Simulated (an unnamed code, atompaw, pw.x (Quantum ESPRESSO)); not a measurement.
**From atom to crystal: PAW (atompaw) potential for Hf**

atompaw 4.2.0.5 input, output lines left out:

```
Hf 72
GGA-PBE scalarrelativistic loggrid 2001 logderivrange -7 5 301
6 6 5 4 0 0
6 1 0
5 2 2
0 0 0
c
c
c
c
v
v
c
c
c
v
v
c
c
v
c
2
2.65 2.35 1.85 1.80
n
n
y
2.25
n
custom polynom vanderbiltortho sinc
bessel
1.35
2.65
2.20
2.65
2.65
2.65
```

Atomic tests: cutoffs needed: 30 Ry and 55 Ry (the cutoffs (Ry, on a coarse ladder) from which the occupation-weighted sum of valence levels, in a spherical-Bessel basis at the reference potential, stays within 10 and 1 mRy of its value at 400 Ry); ghost test: no extra level below or beside the all-electron valence levels (s, p, d, f tested) (spherical-Bessel basis up to 400 Ry, 20 bohr box); lowest eigenvalue of the overlap operator: 0.51 (s channel).

Crystal test: fcc Hf in pw.x 7.5, no spin, 13³ k-points, Fermi–Dirac smearing 0.01 Ry, cutoffs 70/700 Ry. The reference is all-electron LAPW (unnamed code) with the same functional, mesh and smearing; V0 and B0 come from Birch–Murnaghan fits to the pressures at five volumes. Errors are pseudo minus all-electron; Δ is the rms difference of the E(V) curves that follow from these fits, minima aligned, over ±6 % about the mean V0. Mesh and smearing are coarse, so the numbers serve the comparison and aren't converged zero-temperature values; the lattice is a test structure that the element need not adopt.

```
V (Å³/atom)  P all-electron (GPa)  P pseudo (GPa)
     21.547                  5.40            5.03
     22.114                  2.43            2.09
     22.681                 -0.23           -0.55
     23.248                 -2.62           -2.92
     23.815                 -4.76           -5.05
```

All-electron: a0 = 4.490 Å (V0 = 22.63 Å³/atom), B0 = 101.6 GPa.

Pseudopotential: mean pressure error (GPa): -0.33; a0 (Å): 4.485; a0 error (%): -0.11; B0 error (%): +0.2; Δ (meV/atom): 1.6.

Question: At the middle volume, how do free energy and pressure move when the wave cutoff is lowered (ecutrho held at 700 Ry)?

Answer:

```csv
cutoff (Ry),shift of F (meV/atom),shift of P (GPa)
32,+61.2,-2.11
42,+17.8,-0.06
56,+7.8,-0.17
```

The run at the middle volume (84 k-points, 8 iterations) took about 23 s on one core of a shared host (AMD EPYC 7R43 64-Core Processor, 256 threads, 1004 GiB, load 41).
